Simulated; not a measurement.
# GeS: how the settings move a single-point run

Question: which choices in the input matter for GeS? The cell is built on a prototype (rocksalt) and needn't be the phase found in nature.

Method: reference: DFT, HSE06, plane waves, PAW.

1 further run of the same task is left out (it didn't finish).

### Step 1. The starting structure

The structure is cubic, space group Fm-3m (No. 225). Conventional cell: a = 5.393 Å, b = 5.393 Å, c = 5.393 Å, α = 90.00°, β = 90.00°, γ = 90.00°. Ge (site symmetry m-3m) is surrounded by 6 S at 2.70 Å. Around S (site symmetry m-3m) lie 6 Ge at 2.70 Å.

Coordinates:

```cif
data_structure
_symmetry_space_group_name_H-M 'Fm-3m'
_symmetry_Int_Tables_number 225
_cell_length_a 5.3934
_cell_length_b 5.3934
_cell_length_c 5.3934
_cell_angle_alpha 90.000
_cell_angle_beta 90.000
_cell_angle_gamma 90.000
_cell_volume 156.89
loop_
_atom_site_label
_atom_site_type_symbol
_atom_site_symmetry_multiplicity
_atom_site_Wyckoff_symbol
_atom_site_fract_x
_atom_site_fract_y
_atom_site_fract_z
_atom_site_occupancy
Ge1 Ge 4 a 0.00000 0.00000 0.00000 1
S1 S 4 b 0.50000 0.00000 0.00000 1
```

### Step 2. The reference run

The input, input.yaml:

```yaml
crystal:
  lattice:
    - [0.0, 2.696718612, 2.696718612]
    - [2.696718612, 0.0, 2.696718612]
    - [2.696718612, 2.696718612, 0.0]
  atoms:
    - { symbol: Ge, position: [0.0, 0.0, 0.0] }
    - { symbol: S, position: [0.5, 0.5, 0.5] }
kpoints:
  mp_grid: { grid: [4, 4, 4] }
hamiltonian:
  xc: hse06
scf:
  occupations: { method: fixed }
  n_extra_bands: 4
output:
  forces: true
  stress: true
  eigenvalues: true
```

The run is started by

```console
> dft run input.yaml --threads 4 --pin off --max-ram 3686MiB --backend cpu --events-out ev --progress --plain --runs-dir out
```

What it wrote (excerpt; [...] marks lines left out):

```text
Warning: output.stress: scf.convergence.dr2_threshold = 1e-7 eV (the SCF's general default) is looser than the 2e-10 eV advised for a printed stress (1e-10 eV for each atom of the cell: 2). What an SCF threshold leaves in a stress goes as its square root, and in the free energy as the [...]
Warning: output.stress: scf.exx.energy_threshold = 1e-6 eV is looser than the 2e-8 eV advised for a stress under a hybrid functional (1e-8 eV for each atom of the cell: 2). Every SCF of the exchange loop can meet its threshold on dr2 while the loop round them stops early: no threshold on [...]
Warning: RAYON_NUM_THREADS=4 ignored (pool sized by the plan → 4); use --threads N
scf.n_extra_bands = 4 over 10 filled bands (N_el = 20.0): the run solves 14 bands
[...]
Pseudopotentials: kind: paw
Pseudopotential: Ge, paw, valence charge 14, recommended cutoff 420 eV (normal), Ge.paw
Pseudopotential: S, paw, valence charge 6, recommended cutoff 420 eV (normal), S.paw
Functional definition: HSE06
[...]
davidson cushion auto → on  (no smearing: the cushion is to keep the highest requested band from converging to the state above it; pin scf.eigensolver.cushion to override)
Crystal: 2 atoms, lattice volume = 39.223 Å³
Basis set: ecut = 420 eV, 749 PW (Γ), exchange–correlation on 54×54×54 points (8 copies of the dense FFT grid, shifted against one another)
Bands: 14, of which v1, the nominal top of the filled ones, is band 10 counted from 1 (9 counted from 0)
Symmetry: 48 space group operations
Space group: Fm-3m (ITA 225), of the structure as read, at distance tolerance 3.4e-5 Å
k-points: 8 of 64
[...]
SCF iter   1: F=—  HF=-5197.467574 eV  |F-HF|=—  |Δ(HF+E_count)|=         —  Δρ=2.76e-3  dr2=3.14e-3  ethr=1.77e-3  ⟨swp⟩=8.1  Hψ=500  notcnv=0
[...]
SCF 1 stopped early in 4 iterations: F = -5197.467652 eV  dr2 = 1.27e-6
[...]
Frozen-core exchange: fock
[...]
SCF 2 stopped early in 6 iterations: F = -5198.604401 eV  dr2 = 2.31e-6
hybrid outer 1: dexx = +5.592e-3 eV, tail = 3.44e-5 eV
[...]
Frozen-core exchange: fock
[...]
SCF iter   4: F=-5198.604321 eV  HF=-5198.604321 eV  |F-HF|=2.56e-9  |Δ(HF+E_count)|=   1.41e-7  Δρ=2.22e-6  dr2=2.55e-9  ethr=7.33e-11  ⟨swp⟩=4.0  Hψ=397  notcnv=0
[...]
hybrid outer 2: dexx = +3.139e-7 eV, tail = 2.65e-8 eV, Δε = 1.98e-3 eV (about 7.90e-5 eV left of the loop's levels)
hybrid SCF converged: 2 outer / 10 inner (+4 warm-up), last move |dexx| = 3.14e-7 eV, tail = 2.65e-8 eV
Stability not checked: this state was not tested for a lower state beside it, because the functional holds exact exchange (a hybrid, or Hartree-Fock), whose exchange loop this test does not read (fock_operator; see scf.lower_state_search)
Free energy (F): -5198.604321 eV
Frozen-core exchange: fock
[...]
E sigma→0 (E₀):  -5198.604321 eV
Fermi energy:    9.149452 eV
[...]
--- Forces (eV/Å), atoms counted from 1 ---
  atom   1  Ge     0.00000000    -0.00000000    -0.00000000
  atom   2  S      0.00000000    -0.00000000    -0.00000000
[...]
--- Stress (GPa, compression-positive) ---
       -1.906438       0.000000       0.000000
        0.000000      -1.906438       0.000000
        0.000000       0.000000      -1.906438
  P = ⅓ Tr σ = -1.9064 GPa (-19.064 kbar)
--- Band table (eV; the first three rows and the last of 8) ---
  k-point 0: bands = ["-19.8837", "-19.8837", "-19.8721", "-19.8721", "-19.8721", "-8.2239", "3.3028", "5.5687", "5.5687", "5.5687", "14.1539", "14.1539", "14.1539", "15.3815"]
[...]
```

Run time: 6.7 s. Hardware: 4 threads of Arm Neoverse N1, shared host; peak memory 0.54 GiB.

### Step 3. Changed: mp_grid.grid [6, 6, 6], xc pbe, accuracy low

input.yaml, as its differences from that of step 2:

```diff
@@ -9,5 +9,5 @@
 kpoints:
-  mp_grid: { grid: [4, 4, 4] }
+  mp_grid: { grid: [6, 6, 6] }
 hamiltonian:
-  xc: hse06
+  xc: pbe
 scf:
@@ -19 +19,2 @@
   eigenvalues: true
+accuracy: low
```

The run is started by

```console
> dft run input.yaml --threads 4 --pin off --max-ram 3686MiB --backend cpu --events-out ev --progress --plain --runs-dir out
```

What it wrote (excerpt; [...] marks lines left out):

```text
Warning: RAYON_NUM_THREADS=4 ignored (pool sized by the plan → 4); use --threads N
scf.n_extra_bands = 4 over 10 filled bands (N_el = 20.0): the run solves 14 bands
[...]
[... 3 set-up lines as earlier in the session ...]
Functional definition: PBE
[...]
Crystal: 2 atoms, lattice volume = 39.223 Å³
Basis set: ecut = 420 eV, 749 PW (Γ), exchange–correlation on 54×54×54 points (8 copies of the dense FFT grid, shifted against one another)
Bands: 14, of which v1, the nominal top of the filled ones, is band 10 counted from 1 (9 counted from 0)
[... 2 set-up lines as earlier in the session ...]
k-points: 16 of 216
[...]
SCF iter   1: F=—  HF=-5197.471390 eV  |F-HF|=—  |Δ(HF+E_count)|=         —  Δρ=1.39e-3  dr2=1.14e-3  ethr=1.77e-3  ⟨swp⟩=4.4  Hψ=1078  notcnv=0  defer=17
[...]
SCF iter   6: F=-5197.470667 eV  HF=-5197.470667 eV  |F-HF|=2.82e-9  |Δ(HF+E_count)|=   3.37e-6  Δρ=3.94e-6  dr2=6.21e-9  ethr=5.00e-10  ⟨swp⟩=5.2  Hψ=1231  notcnv=0
[...]
SCF converged after 6 iterations
Free energy (F): -5197.470667 eV
[...]
E sigma→0 (E₀):  -5197.470667 eV
Fermi energy:    9.084969 eV
[...]
--- Forces (eV/Å), atoms counted from 1 ---
  atom   1  Ge    -0.00000000     0.00000000    -0.00000000
  atom   2  S      0.00000000    -0.00000000     0.00000000
[...]
--- Stress (GPa, compression-positive) ---
        1.161816       0.000000      -0.000000
        0.000000       1.161816       0.000000
        0.000000       0.000000       1.161816
  P = ⅓ Tr σ = 1.1618 GPa (11.618 kbar)
--- Band table (eV; the first three rows and the last of 16) ---
  k-point 0: bands = ["-16.2410", "-16.2410", "-16.2408", "-16.2408", "-16.2408", "-6.2309", "3.9167", "6.2215", "6.2215", "6.2215", "13.5400", "13.5400", "13.5400", "14.9353"]
[...]
```

It took 0.71 s on 4 threads of Arm Neoverse N1, shared host; peak memory 0.29 GiB.

Total energies don't compare across a change of functional; the pressure goes from -1.9 to 1.2 GPa and the gap on the mesh goes from 0.11 to 0.21 eV. The k-point mesh and accuracy level changed too. Cost: 6 SCF cycles against 14, 0.71 s against 6.7 s.

### Step 4. Changing settings: exchange pbe, correlation pbe, coeff 0.05, omega 0.5

input.yaml, as its differences from that of step 2:

```diff
@@ -11,3 +11,3 @@
 hamiltonian:
-  xc: hse06
+  xc: { exchange: pbe, correlation: pbe, exx: { coeff: 0.05, omega: 0.5 } }
 scf:
```

The run is started by

```console
> dft run input.yaml --threads 4 --pin off --max-ram 3686MiB --backend cpu --events-out ev --progress --plain --runs-dir out
```

What it wrote (excerpt; [...] marks lines left out):

```text
Warning: output.stress: scf.convergence.dr2_threshold = 1e-7 eV (the SCF's general default) is looser than the 2e-10 eV advised for a printed stress (1e-10 eV for each atom of the cell: 2). What an SCF threshold leaves in a stress goes as its square root, and in the free energy as the [...]
Warning: output.stress: scf.exx.energy_threshold = 1e-6 eV is looser than the 2e-8 eV advised for a stress under a hybrid functional (1e-8 eV for each atom of the cell: 2). Every SCF of the exchange loop can meet its threshold on dr2 while the loop round them stops early: no threshold on [...]
Warning: RAYON_NUM_THREADS=4 ignored (pool sized by the plan → 4); use --threads N
scf.n_extra_bands = 4 over 10 filled bands (N_el = 20.0): the run solves 14 bands
[...]
[... 3 set-up lines as earlier in the session ...]
Functional definition: unnamed
[...]
davidson cushion auto → on  (no smearing: the cushion is to keep the highest requested band from converging to the state above it; pin scf.eigensolver.cushion to override)
[...]
Frozen-core exchange: fock
[...]
SCF iter   2: F=-5197.683173 eV  HF=-5197.683173 eV  |F-HF|=6.35e-10  |Δ(HF+E_count)|=  6.20e-10  Δρ=2.86e-6  dr2=1.15e-9  ethr=5.00e-11  ⟨swp⟩=3.5  Hψ=324  notcnv=0
[...]
hybrid outer 2: dexx = +6.023e-11 eV, tail = 5.64e-9 eV, Δε = 1.55e-4 eV (about 7.84e-5 eV left of the loop's levels)
hybrid SCF converged: 2 outer / 7 inner (+4 warm-up), last move |dexx| = 6.02e-11 eV, tail = 5.64e-9 eV
Stability not checked: this state was not tested for a lower state beside it, because the functional holds exact exchange (a hybrid, or Hartree-Fock), whose exchange loop this test does not read (fock_operator; see scf.lower_state_search)
Free energy (F): -5197.683173 eV
Frozen-core exchange: fock
[...]
E sigma→0 (E₀):  -5197.683173 eV
Fermi energy:    9.065996 eV
[...]
--- Forces (eV/Å), atoms counted from 1 ---
  atom   1  Ge     0.00000000    -0.00000000    -0.00000000
  atom   2  S      0.00000000    -0.00000000    -0.00000000
[...]
--- Stress (GPa, compression-positive) ---
       -0.373964       0.000000       0.000000
        0.000000      -0.373964       0.000000
        0.000000      -0.000000      -0.373964
  P = ⅓ Tr σ = -0.3740 GPa (-3.740 kbar)
--- Band table (eV; the first three rows and the last of 8) ---
  k-point 0: bands = ["-16.8875", "-16.8875", "-16.8844", "-16.8844", "-16.8844", "-6.5288", "3.8230", "6.1204", "6.1204", "6.1204", "13.5820", "13.5820", "13.5820", "14.9590"]
[...]
```

Wall time 6.4 s (4 threads of Arm Neoverse N1, shared host); peak memory 0.55 GiB.

After a change of functional the difference of the totals has no physical meaning; the pressure goes from -1.9 to -0.4 GPa and the gap on the mesh goes from 0.11 to 0.20 eV. At this fixed cell a higher pressure means that this functional prefers a larger volume than the reference.

### Step 5. Changing settings: exchange pbe, correlation pbe, coeff 0.2, omega 0.5

input.yaml, as its differences from that of step 2:

```diff
@@ -11,3 +11,3 @@
 hamiltonian:
-  xc: hse06
+  xc: { exchange: pbe, correlation: pbe, exx: { coeff: 0.2, omega: 0.5 } }
 scf:
```

The run is started by

```console
> dft run input.yaml --threads 4 --pin off --max-ram 3686MiB --backend cpu --events-out ev --progress --plain --runs-dir out
```

What it wrote (excerpt; [...] marks lines left out):

```text
Warning: output.stress: scf.convergence.dr2_threshold = 1e-7 eV (the SCF's general default) is looser than the 2e-10 eV advised for a printed stress (1e-10 eV for each atom of the cell: 2). What an SCF threshold leaves in a stress goes as its square root, and in the free energy as the [...]
Warning: output.stress: scf.exx.energy_threshold = 1e-6 eV is looser than the 2e-8 eV advised for a stress under a hybrid functional (1e-8 eV for each atom of the cell: 2). Every SCF of the exchange loop can meet its threshold on dr2 while the loop round them stops early: no threshold on [...]
Warning: RAYON_NUM_THREADS=4 ignored (pool sized by the plan → 4); use --threads N
scf.n_extra_bands = 4 over 10 filled bands (N_el = 20.0): the run solves 14 bands
[...]
[... 4 set-up lines as earlier in the session ...]
[...]
davidson cushion auto → on  (no smearing: the cushion is to keep the highest requested band from converging to the state above it; pin scf.eigensolver.cushion to override)
[...]
Frozen-core exchange: fock
[...]
SCF iter   3: F=-5198.349320 eV  HF=-5198.349320 eV  |F-HF|=2.60e-10  |Δ(HF+E_count)|=   1.19e-8  Δρ=2.95e-6  dr2=6.37e-9  ethr=7.79e-11  ⟨swp⟩=3.1  Hψ=338  notcnv=0
[...]
hybrid outer 2: dexx = +5.255e-8 eV, tail = 1.49e-8 eV, Δε = 9.21e-4 eV (about 5.54e-5 eV left of the loop's levels)
hybrid SCF converged: 2 outer / 9 inner (+4 warm-up), last move |dexx| = 5.25e-8 eV, tail = 1.49e-8 eV
Stability not checked: this state was not tested for a lower state beside it, because the functional holds exact exchange (a hybrid, or Hartree-Fock), whose exchange loop this test does not read (fock_operator; see scf.lower_state_search)
Free energy (F): -5198.349320 eV
Frozen-core exchange: fock
[...]
E sigma→0 (E₀):  -5198.349320 eV
Fermi energy:    9.099278 eV
[...]
--- Forces (eV/Å), atoms counted from 1 ---
  atom   1  Ge     0.00000000    -0.00000000     0.00000000
  atom   2  S      0.00000000    -0.00000000     0.00000000
[...]
--- Stress (GPa, compression-positive) ---
       -1.124070       0.000000       0.000000
        0.000000      -1.124070       0.000000
       -0.000000       0.000000      -1.124070
  P = ⅓ Tr σ = -1.1241 GPa (-11.241 kbar)
--- Band table (eV; the first three rows and the last of 8) ---
  k-point 0: bands = ["-18.6669", "-18.6669", "-18.6576", "-18.6576", "-18.6576", "-7.3070", "3.6625", "5.9321", "5.9321", "5.9321", "13.7807", "13.7807", "13.7807", "15.0874"]
[...]
```

It took 6.6 s on 4 threads of Arm Neoverse N1, shared host; peak memory 0.55 GiB.

Total energies don't compare across a change of functional; the pressure goes from -1.9 to -1.1 GPa and the gap on the mesh goes from 0.11 to 0.18 eV. At this fixed cell a higher pressure means that this functional prefers a larger volume than the reference.

(Part 1 of 2 ends here.)
